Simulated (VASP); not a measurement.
Sn, 3 atoms in the cell. It takes space group P6_222 (No. 180, hexagonal). The conventional cell has a = 4.450 Å, b = 4.450 Å, c = 5.001 Å, α = 90.00°, β = 90.00°, γ = 120.00°. Around Sn (site symmetry 222) lie 4 Sn at 2.78 Å. The cell was built by a generator and needn't be a form met in nature.

```yaml
Program: VASP 6.6.1
Task: relaxation of cell and atoms
Functional: PBE
Potentials_or_basis: VASP PAW PBE potentials, release 64 (Sn_d)
Cutoff: 600 eV
k_mesh: 6 × 6 × 4
Occupations: gaussian, width 0.1 eV
Spin: no spin polarisation
Dipole_correction: no
Further_INCAR_settings: ALGO = Normal; EDIFF = 1e-07; IBRION = 2; EDIFFG = -0.04; NSW = 90; ISIF = 3
```

Potentials or basis: VASP PAW PBE potentials, release 64 (Sn_d).

Launch:

```console
$ cat potpaw_PBE.64/Sn_d/POTCAR > POTCAR
$ mpirun -np 1 vasp_std > vasp.out
```

Hardware: 1 thread of Intel(R) Xeon(R) Platinum 8488C (Sapphire Rapids), on a shared host.

Task: Estimate the wall time of this run.

Result: It took 2.6 min on 1 thread of Intel(R) Xeon(R) Platinum 8488C (Sapphire Rapids), with other jobs on the host, peak memory 0.24 GiB. Counts: scf iterations 69, k points 21, ion steps 7.
